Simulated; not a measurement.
# AlIn2N3: the band gap up the ladder of functionals

An exercise on one series of results from a longer session: the logs are not shown, and one member is left open.

Code: an electronic-structure code. PAW datasets, plane waves. No spin polarisation and no zero-point or thermal motion; the cell was built from a prototype and may be hypothetical.

**The system as given**

The cell was relaxed beforehand with r2SCAN.

It is tetragonal, I-4m2 (No. 119); conventional cell a = 3.369 Å, c = 14.455 Å, 13.67 Å³ an atom. Al has 4 N at 1.94 Å; N has 2 Al at 1.94 Å and 2 In at 2.15 Å; In has 4 N at 2.14–2.15 Å; N has 4 In at 2.14 Å.

Structure file:

```
CELL_PARAMETERS angstrom
-1.68460 1.68460 7.22757
1.68460 -1.68460 7.22757
1.68460 1.68460 -7.22757
ATOMIC_POSITIONS crystal
Al 0.00000 0.00000 0.00000
N 0.43413 0.93413 0.50000
In 0.34147 0.34147 0.00000
N 0.75000 0.25000 0.50000
In 0.65853 0.65853 0.00000
N 0.06587 0.56587 0.50000
```

Set-up of the first run:

input.yaml reads:

```yaml
crystal:
  lattice:
    - [-1.6845953524, 1.6845953524, 7.227574475]
    - [1.6845953524, -1.6845953524, 7.227574475]
    - [1.6845953524, 1.6845953524, -7.227574475]
  atoms:
    - { symbol: Al, position: [0.0, 0.0, 0.0] }
    - { symbol: "N", position: [0.4341327563, 0.9341327563, 0.5] }
    - { symbol: In, position: [0.3414686933, 0.3414686933, 0.0] }
    - { symbol: "N", position: [0.75, 0.25, 0.5] }
    - { symbol: In, position: [0.6585313067, 0.6585313067, 0.0] }
    - { symbol: "N", position: [0.0658672437, 0.5658672437, 0.5] }
kpoints:
  mp_grid: { grid: [10, 10, 10] }
  band_path:
    path:
      - [[0.0, 0.0, 0.0], [5.947550822587e-18, -5.947550822587e-18, 0.5], [0.25, 0.25, 0.25], [2.19653420369e-17, 0.5, -2.19653420369e-17], [0.0, 0.0, 0.0], [0.5, 0.5, -0.5], [0.2635814473429, 0.7364185526571, -0.2635814473429]]
      - [[-0.2635814473429, 0.2635814473429, 0.2635814473429], [0.0, 0.0, 0.0]]
      - [[5.947550822587e-18, -5.947550822587e-18, 0.5], [-0.02716289468575, 0.02716289468575, 0.5]]
      - [[0.5, 0.5, -0.02716289468575], [0.5, 0.5, -0.5]]
    npoints: 10
hamiltonian:
  xc: pbe
scf:
  occupations: { method: fermi_dirac, width: 0.02 }
  n_extra_bands: 5
output:
  forces: true
  stress: true
  eigenvalues: true
  write_density: true
  write_potential: true
  elf: true
  volumetric_format: npy
```

Run with:

```bash
> dft run input.yaml --threads 4 --pin off --max-ram 6451MiB --backend cpu --events-out ev --progress --plain --runs-dir out
```

Among the steps run: PBE bands along the symmetry lines; r2SCAN; HSE06 at the same geometry; PBE+SOC at the same geometry; PBE0.

One of the session's tables, all rows but one given; the rest of the session is left out.

```
  level  gap (eV)
    PBE      0.51
 r2SCAN      0.85
  HSE06         ?
PBE+SOC      0.51
   PBE0      2.17
```

Estimate the missing values for HSE06.

As computed: gap (eV): 1.52. In the column «gap (eV)» it lies between r2SCAN (0.85) and PBE0 (2.17).

Meshes: PBE 10×10×10, r2SCAN 10×10×10, HSE06 6×6×6, PBE+SOC 10×10×10, PBE0 6×6×6

What this shows: PBE+SOC gives the least gap, 0.51 eV, and PBE0 the largest, 2.17 eV. Against HSE06, PBE is short by 1.01 eV, at 34 % of it, and r2SCAN 56 %. PBE0 lies 0.65 eV above HSE06, which differs from it by screening the long-range exchange.

Limits of these values: Warnings in the runs' records: stress scf threshold loose, stress exchange threshold loose.

Time and hardware: 5 timed runs behind this (inputs of 6 atoms) needed 12 s to 4.1 min of wall time each (median 51 s), on 4 threads of Arm Neoverse V1. Among them: PBE band structure, 12 s; r2SCAN single point, 24 s; HSE06 single point, 4.1 min; PBE0 single point, 4.1 min. The times give a sense of scale, and aren't a controlled comparison. The hosts were shared, so the times are rough. The program was a development build.
